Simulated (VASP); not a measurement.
Crystal: CuS.

```
CELL_PARAMETERS angstrom
3.43555 0.00000 0.00000
-1.71777 2.97527 0.00000
0.00000 0.00000 3.35293
ATOMIC_POSITIONS crystal
Cu 0.00000 0.00000 0.00000
S 0.66667 0.33333 0.50000
```

Measurements of this composition are mostly on another form, of space group No. 194.

Base run:

| Item | Value |
| --- | --- |
| Program | VASP 6.6.1 |
| Functional | r2SCAN |
| Potentials or basis | VASP PAW PBE potentials, release 64 (Cu, S) |
| Cutoff | 520 eV |
| k mesh | 6 × 6 × 6 |
| Occupations | gaussian, width 0.05 eV |
| Spin | collinear spin, zero start |
| Starting moments | [0.0, 0.0] μB |
| Hubbard terms | Cu d U = 7 eV |

Its results: band gap on the k mesh none (metal or under the smearing width); pressure -10.3 GPa; net moment 0.00 μB per cell.

**Question.** The run is repeated on the same cell with these changes: spin from collinear spin, zero start to collinear spin, random start; moments at the start from [0.0, 0.0] to [-0.33, 0.0]. What comes out?

**Answer.** Band gap on the k mesh none (metal or under the smearing width); pressure -10.2 GPa; net moment -0.27 μB per cell; site moments Cu -0.07; S -0.15 μB.

Caveats: the PAW data sets were made with another functional, which shifts forces and pressure a little.

Timing: two timed runs behind this (r2SCAN+U single point; inputs of 2 atoms) took 2 min of wall time each, on one MPI rank of Intel Xeon 6975P-C (Granite Rapids). Launch command: `mpirun -np 1 vasp_std > vasp.out`. The hosts were shared, so the times are rough.
